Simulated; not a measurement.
**Bands of TaO2**

```yaml
crystal:
  lattice:
    - [3.04401, 0.00000, 0.00000]
    - [-1.52200, 2.63619, 0.00000]
    - [0.00000, 0.00000, 5.66625]
  atoms:
    - { symbol: Ta, position: [0.00000, 0.00000, 0.00000] }
    - { symbol: O, position: [0.33333, 0.66667, 0.19754] }
    - { symbol: O, position: [0.66667, 0.33333, 0.80246] }
```

Atom numbers follow the list: Ta1, O2, O3.

Conventional cell: a = 3.044 Å, b = 3.044 Å, c = 5.666 Å, α = 90.00°, β = 90.00°, γ = 120.00°. Ta (atom 1) has 6 O at 2.08 Å as nearest neighbours. Around O (atom 2) lie 3 Ta at 2.08 Å.

The cell was built from the CdI2 type and relaxed in the same program, and has space group P-3m1; it needn't be a known or the stable phase.

Spin polarisation is left out, and whether a magnetic state lies lower isn't shown here.

No spin–orbit coupling, which matters for the heavy atoms here.

The calculation used DFT, PBE, all-electron LAPW, scalar-relativistic.

Settings: a Γ-centred 16×16×9 k mesh, Fermi–Dirac smearing of 0.05 eV, basis error target 0.5 meV/atom, no spin polarisation.

Points in fractions of the reciprocal vectors of this cell: Γ (0, 0, 0), M (0.5, 0, 0), K (0.333, 0.333, 0), A (0, 0, 0.5), L (0.5, 0, 0.5), H (0.333, 0.333, 0.5). The path joins them by straight lines in the order Γ–M–K–Γ–A–L–H–A–L; legs that retrace an earlier one aren't tabulated. Energies are in eV from the Fermi level.

(1) Metal or insulator at this level of theory?

(2) Tabulate bands 27 to 33, counted from the lowest band of the run, along the path.

Answers

(1) No gap opens: metallic or semimetallic.

(2) 
```tsv
k (1/Å)	point	band 27	band 28	band 29	band 30	band 31	band 32	band 33
0.00	Γ	-7.27	-4.32	-4.07	-4.07	0.14	0.14	1.61
0.17		-7.21	-4.37	-4.22	-4.17	0.12	0.29	1.62
0.34		-7.04	-5.07	-4.41	-4.05	0.03	0.67	1.65
0.51		-6.83	-5.85	-4.65	-3.96	-0.13	1.17	1.74
0.68		-6.67	-6.18	-4.77	-4.07	-0.32	1.70	1.91
0.85		-6.62	-5.82	-4.76	-4.35	-0.50	2.14	2.20
1.02		-6.33	-5.63	-4.69	-4.58	-0.63	2.34	2.57
1.19	M	-5.96	-5.86	-4.65	-4.60	-0.68	2.43	2.72
1.29		-5.95	-5.81	-4.74	-4.60	-0.61	2.39	2.65
1.39		-5.91	-5.70	-4.99	-4.61	-0.42	2.27	2.49
1.49		-5.85	-5.58	-5.34	-4.63	-0.15	2.09	2.27
1.58		-5.89	-5.62	-5.49	-4.65	0.15	1.86	2.04
1.68		-6.23	-5.60	-5.42	-4.70	0.46	1.63	1.84
1.78		-6.61	-5.51	-5.41	-4.75	0.75	1.45	1.65
1.88	K	-6.84	-5.44	-5.44	-4.77	0.88	1.47	1.47
2.08		-6.47	-5.63	-5.39	-4.66	0.72	1.13	2.07
2.27		-6.37	-5.74	-5.49	-4.40	0.62	0.81	2.58
2.47		-6.63	-5.67	-5.56	-4.11	0.52	0.65	2.58
2.67		-6.89	-5.74	-5.13	-3.94	0.29	0.71	2.11
2.86		-6.98	-5.21	-4.63	-3.99	0.16	0.62	1.72
3.06		-7.19	-4.44	-4.26	-4.16	0.13	0.32	1.63
3.26	Γ	-7.27	-4.32	-4.07	-4.07	0.14	0.14	1.61
3.34		-7.27	-4.34	-4.07	-4.07	0.14	0.14	1.62
3.41		-7.27	-4.41	-4.07	-4.07	0.14	0.14	1.62
3.49		-7.27	-4.50	-4.07	-4.07	0.14	0.14	1.63
3.57		-7.27	-4.61	-4.07	-4.07	0.14	0.14	1.63
3.65		-7.27	-4.70	-4.08	-4.08	0.14	0.14	1.63
3.73		-7.27	-4.77	-4.08	-4.08	0.14	0.14	1.63
3.81	A	-7.27	-4.79	-4.08	-4.08	0.14	0.14	1.63
3.98		-7.21	-4.66	-4.35	-4.18	0.11	0.29	1.66
4.15		-7.04	-5.04	-4.41	-4.35	0.00	0.67	1.72
4.32		-6.83	-5.74	-4.65	-4.13	-0.18	1.17	1.80
4.49		-6.68	-5.95	-4.77	-4.13	-0.37	1.70	1.93
4.66		-6.63	-5.66	-4.75	-4.32	-0.54	2.13	2.20
4.83		-6.37	-5.60	-4.67	-4.44	-0.67	2.35	2.57
5.00	L	-5.96	-5.91	-4.63	-4.43	-0.71	2.46	2.72
5.10		-5.91	-5.90	-4.72	-4.44	-0.65	2.42	2.65
5.20		-5.87	-5.79	-4.97	-4.46	-0.46	2.30	2.49
5.30		-5.82	-5.66	-5.30	-4.51	-0.19	2.12	2.27
5.40		-5.88	-5.57	-5.54	-4.59	0.12	1.90	2.05
5.49		-6.21	-5.56	-5.44	-4.69	0.46	1.66	1.84
5.59		-6.57	-5.48	-5.39	-4.79	0.79	1.45	1.64
5.69	H	-6.79	-5.41	-5.41	-4.84	0.96	1.45	1.45
5.89		-6.43	-5.64	-5.33	-4.69	0.76	1.07	2.10
6.08		-6.32	-5.77	-5.36	-4.40	0.66	0.72	2.61
6.28		-6.54	-5.57	-5.52	-4.14	0.43	0.69	2.58
6.48		-6.86	-5.61	-5.14	-4.06	0.22	0.74	2.14
6.67		-6.98	-5.15	-4.65	-4.24	0.12	0.62	1.80
6.87		-7.18	-4.63	-4.43	-4.21	0.12	0.32	1.67
7.07	A	-7.27	-4.79	-4.08	-4.08	0.14	0.14	1.63
```

Time and hardware: the run behind this (3 atoms in its input) took 2.9 min on one thread of Intel Xeon Platinum 8488C (Sapphire Rapids). The command was `dft run input.yaml --threads 1 --pin off --max-ram 3072MiB --backend cpu --events-out ev --progress --plain --runs-dir out`. The host was shared, and the program was a development build.
